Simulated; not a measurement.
# Sb2Te4Pb: the cost of one run

Computed with an electronic-structure code (DFT PBE, scalar-relativistic, plane waves, PAW, unless a step's input says otherwise).

### 1 The system as given

Symmetry: R-3m, No. 166, trigonal system. Conventional cell: a = 4.386 Å, b = 4.386 Å, c = 43.188 Å, α = 90.00°, β = 90.00°, γ = 120.00°. Sb (site symmetry 3m) is surrounded by 6 Te at 3.02 to 3.20 Å. Around Te (site symmetry 3m) lie 3 Sb at 3.20 Å and 3 Pb at 3.23 Å. Around Te (site symmetry 3m) lie 3 Sb at 3.02 Å. Pb (site symmetry -3m) is surrounded by 6 Te at 3.23 Å.

Coordinates:

```xyz
7
Lattice="2.1931 1.2662 14.3960 -2.1931 1.2662 14.3960 0.0000 -2.5324 14.3960" Properties=species:S:1:pos:R:3 pbc="T T T"
Sb    0.0000    0.0000   18.3513
Sb    0.0000    0.0000   24.8367
Te    0.0000    0.0000   12.3958
Te    0.0000    0.0000   37.5958
Te    0.0000    0.0000    5.5922
Te    0.0000    0.0000   30.7922
Pb    0.0000    0.0000    0.0000
```

The structure comes from the Materials Project (structure only).

### 2 Reference: the cell as listed

Contents of input.yaml:

```yaml
crystal:
  lattice:
    - [2.1931356952, 1.266207484, 14.3959955783]
    - [-2.1931356952, 1.266207484, 14.3959955783]
    - [0.0, -2.532414968, 14.3959955783]
  atoms:
    - { symbol: Sb, position: [0.42491743, 0.42491743, 0.42491743] }
    - { symbol: Sb, position: [0.57508257, 0.57508257, 0.57508257] }
    - { symbol: Te, position: [0.28701848, 0.28701848, 0.28701848] }
    - { symbol: Te, position: [0.87051457, 0.87051457, 0.87051457] }
    - { symbol: Te, position: [0.12948543, 0.12948543, 0.12948543] }
    - { symbol: Te, position: [0.71298152, 0.71298152, 0.71298152] }
    - { symbol: Pb, position: [0.0, 0.0, 0.0] }
basis:
  ecutwfc: 420
kpoints:
  mp_grid: { grid: [9, 9, 9] }
hamiltonian:
  xc: pbe
scf:
  occupations: { method: gaussian, width: 0.01 }
output:
  forces: true
  stress: true
  eigenvalues: true
  populations: true
```

**Question.** How long does this run take on 1 thread of an x86-64 CPU, shared host, and how much memory does it need?

About 1.8 min, with a peak of 1.2 GiB.
